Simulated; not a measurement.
## (001) slab of rocksalt SnTe, 9.4 Å thick as cut, bare faces

PAW, plane waves, no spin–orbit coupling unless named; atoms relaxed with PBEsol, the curve by HSE06. The curve holds the local part of the PAW potentials, so its shape inside matter depends on the files.

```
Te Sn
1.0
     3.14225    3.14225    0.00000
    -3.14225    3.14225    0.00000
     0.00000    0.00000   22.42675
Te Sn
4 4
Direct
  0.50127 0.50077 0.28848
  0.50247 0.50032 0.56943
  0.00122 0.99924 0.43066
  0.00245 0.00028 0.71151
  0.99827 0.99874 0.29920
  0.00264 0.00039 0.57906
  0.50030 0.50027 0.42098
  0.50408 0.50113 0.70090
```

Planar mean of the electrostatic potential energy along the normal, from the vacuum level:

```
z (Å)  v (eV)
 0.00    0.00
 0.30    0.00
 0.75    0.00
 1.05    0.00
 1.35    0.00
 1.64    0.00
 2.09    0.00
 2.39    0.00
 2.69    0.00
 2.99    0.00
 3.44   -0.01
 3.74   -0.03
 4.04   -0.06
 4.34   -0.14
 4.78   -0.49
 5.08   -1.12
 5.38   -2.58
 5.68   -5.61
 6.13   -7.68
 6.43   -5.95
 6.73   -6.26
 7.03   -8.32
 7.48   -6.16
 7.77   -3.30
 8.07   -2.44
 8.37   -3.36
 8.82   -7.93
 9.12   -8.38
 9.42   -6.25
 9.72   -6.07
10.17   -8.09
10.47   -5.69
10.76   -2.70
11.06   -1.51
11.51   -1.92
11.81   -3.99
12.11   -7.23
12.56   -7.05
12.86   -5.71
13.16   -7.34
13.46   -8.69
13.90   -4.63
14.20   -2.66
14.50   -2.62
14.80   -4.50
15.25   -8.55
15.55   -7.35
15.85   -5.68
16.15   -6.82
16.60   -7.10
16.89   -3.96
17.19   -1.69
17.49   -0.74
17.94   -0.21
18.24   -0.09
18.54   -0.04
18.84   -0.02
19.29   -0.01
19.59    0.00
19.89    0.00
20.18    0.00
20.63    0.00
20.93    0.00
21.23    0.00
21.53    0.00
21.98    0.00
22.28    0.00
```

Problem. How far below the vacuum level do the top filled and the lowest empty level lie, by each functional?

Solution. PBEsol: 4.31 and 3.43 eV (gap 0.88 eV, a 6×6×1 mesh); HSE06: 4.40 and 3.22 eV (gap 1.18 eV, a 4×4×1 mesh). Either level can be a surface state and not a band edge of the crystal.

Wall times with 8 atoms in the input: PBEsol relaxation, 4.6 s; HSE06 single point, 7.8 s. They ran on one NVIDIA GB200 GPU, with 8 threads of Arm Neoverse V2. Launch command: `dft run in.yaml --threads 8 --pin off --max-ram 118750MiB --runs-dir r --events-out ev --progress --plain --backend cuda --devices 0, --max-vram 170GiB`. The times give a sense of scale, and aren't a controlled comparison. The hosts were shared with other jobs. The program was a development build.
